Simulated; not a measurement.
The elements of this relaxed trial crystal are hidden behind letters.

```
lattice vectors (Å)
   5.9470    0.0000    0.0000
  -2.9735    5.1503    0.0000
   0.0000    0.0000    5.2124
fractional positions
X 0.3333 0.6667 0.5000
X 0.0000 0.7005 0.0000
X 0.7005 0.0000 0.0000
X 0.2995 0.2995 0.0000
X 0.6667 0.3333 0.5000
Z 0.0000 0.0000 0.5000
```

Computed with DFT PBE, scalar-relativistic, plane waves, PAW. Settings of the last relaxation (6-atom cell): 420 eV, 6×6×8 k points, Gaussian smearing of 0.10 eV, no spin polarisation.

```
Space group                              : P-62m (No. 189)
Conventional cell                        : a = 5.947 Å, c = 5.212 Å
Volume per atom                          : 26.61 Å³
Density                                  : 7.15 g/cm³
Energy over the elements                 : +0.27 eV/atom
Gap on the 6×6×8 mesh of the 6-atom cell : 0 eV (a metal)
```

Energies are uncorrected and count from the elements' standard states at the same level.

Q: X is a p-block element of period 5 and Z is a p-block element of period 4. Which elements are they?

A: X = Sb, Z = Se, so the formula is Sb5Se. Density times volume gives a mean mass of 7.15 × 26.61/1.6605 = 114.6 u per atom, and this set has 114.6 u. Sb on a site of symmetry -6 is surrounded by 9 Sb at 3.34–3.43 Å and 3 Se at 3.43 Å; Sb on a site of symmetry m2m is surrounded by 2 Sb at 3.09 Å, 2 Se at 3.16 Å, 4 Sb at 3.34 Å and 4 Sb at 3.62 Å; Se has 6 Sb at 3.16 Å and 6 Sb at 3.43 Å. Other sets within the hints have nearly the same mass, so mass alone doesn't settle it; this one was computed.

Spin–orbit coupling, which can matter for Sb, is left out. The cell is a metal run without spin; a magnetic state may lie lower. Symmetry constrained the relaxation, so the result can be a saddle point. Another cell of Sb5Se relaxed alike, in P-6m2, lies 140 meV/atom lower, so this cell isn't the stable form at this level.

Wall times with 6 atoms in the input, where recorded: PBE single point, 5 s; PBE cell relaxation (2 runs), 82 s to 4.8 min each. They ran on one thread of Intel Xeon Platinum 8488C (Sapphire Rapids). Launch command: `dft run input.yaml --threads 1 --pin off --max-ram 2560MiB --backend cpu --events-out ev --progress --plain --runs-dir out`. This isn't a like-for-like benchmark. The hosts were shared, and the program was a development build.
